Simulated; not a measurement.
PdS₂ (1T monolayer), relaxed with r2SCAN. The sheet's in-plane cell has a = 3.513 Å, b = 3.513 Å (γ = 120.0°), and its outermost atoms lie 2.51 Å apart along the normal. Pd is surrounded by 6 S at 2.39 Å; S is surrounded by 3 Pd at 2.39 Å.

The axes x, y and z are those of this cell:
```
CELL_PARAMETERS angstrom
3.51330 0.00000 0.00000
-1.75665 3.04261 0.00000
0.00000 0.00000 29.74127
ATOMIC_POSITIONS crystal
Pd 0.00000 0.00000 0.30261
S 0.33333 0.66667 0.34482
S 0.66667 0.33333 0.26040
```
Two periodic directions, a and b.

Unstrained: The PBE gap is indirect, 1.219 eV (Γ to Γ–M (0.47 of the way from Γ)), below the direct gap of 1.466 eV at Γ–M (0.47 of the way from Γ). With r2SCAN the valence top lies at Γ and the conduction bottom at Γ–M (0.47 of the way from Γ), 1.380 eV higher; the smallest vertical gap, at Γ–M (0.47 of the way from Γ), is 1.624 eV. HSE06 gives an indirect gap of 1.787 eV, from Γ to Γ–M (0.47 of the way from Γ); the least direct gap is 2.090 eV at Γ–M (0.47 of the way from Γ). Meshes: PBE 12×12×1, r2SCAN 12×12×1, HSE06 6×6×1. Strains are changes of length per length, and xy shears are angles. After each strain the atoms were relaxed again with r2SCAN within the symmetry that the strain leaves, so tilts or polar shifts that break it weren't tested; points keep the names that they have in the unstrained zone. No spin polarisation. The prototype was imposed, so other structures may be more stable.

Problem. Apply uniaxial +0.5 % along y, other directions held. How far does the gap move, against the unstrained cell?

Solution. PBE: the gap goes from 1.219 to 1.209 eV (-0.010 eV). r2SCAN: the gap goes from 1.380 to 1.369 eV (-0.011 eV). HSE06: the gap goes from 1.787 to 1.774 eV (-0.013 eV). The r2SCAN energy rises by 0.2 meV an atom.

Problem. Apply xy shear, engineering strain (angle) +2.0 %. How far does the gap move, against the unstrained cell?

Solution. PBE: the gap goes from 1.219 to 1.142 eV (-0.077 eV). r2SCAN: the gap goes from 1.380 to 1.299 eV (-0.081 eV). The r2SCAN energy rises by 1.2 meV an atom.

Problem. Apply in-plane biaxial +5.0 %. How far does the gap move, against the unstrained cell?

Solution. PBE: the gap goes from 1.219 to 0.946 eV (-0.273 eV); the edges go from Γ → Γ–M (0.47) to Γ–K (0.42) → Γ–M (0.48). r2SCAN: the gap goes from 1.380 to 1.070 eV (-0.310 eV); the edges go from Γ → Γ–M (0.47) to Γ–K (0.42) → Γ–M (0.48). HSE06: the gap goes from 1.787 to 1.477 eV (-0.310 eV); the edges go from Γ → Γ–M (0.47) to Γ–K (0.42) → Γ–M (0.48). The r2SCAN energy rises by 50.4 meV an atom.

Problem. Apply in-plane biaxial -5.0 %. How far does the gap move, against the unstrained cell?

Solution. PBE: the gap goes from 1.219 to 0.749 eV (-0.470 eV); the edges go from Γ → Γ–M (0.47) to Γ–M (0.08) → Γ–K (0.73). r2SCAN: the gap goes from 1.380 to 0.883 eV (-0.497 eV); the edges go from Γ → Γ–M (0.47) to Γ → Γ–K (0.73). HSE06: the gap goes from 1.787 to 1.291 eV (-0.496 eV); the edges go from Γ → Γ–M (0.47) to Γ → Γ–K (0.73). The r2SCAN energy rises by 57.1 meV an atom.

Spin-orbit coupling is left out.

Where an edge lies off the special points, it is a point of the mesh or the k point where a search put PBE's edge or least direct gap, reused for the other functionals, whose own edges may lie a little apart.

The meshes of the hybrids are coarse, so their gaps aren't converged to the digits shown.

Wall-clock times with 3 atoms in the input: PBE single point (5 runs), 5.8 to 23 s each; r2SCAN single point (5 runs), 14 to 53 s each; HSE06 single point (4 runs), 2.7 to 5.9 min each. They ran on 4 threads of Arm Neoverse N1. Launch command: `dft run input.yaml --threads 4 --pin off --max-ram 5529MiB --backend cpu --events-out ev --progress --plain --runs-dir out`. Each time covers all that its run computed. The hosts were shared, and the program was a development build.
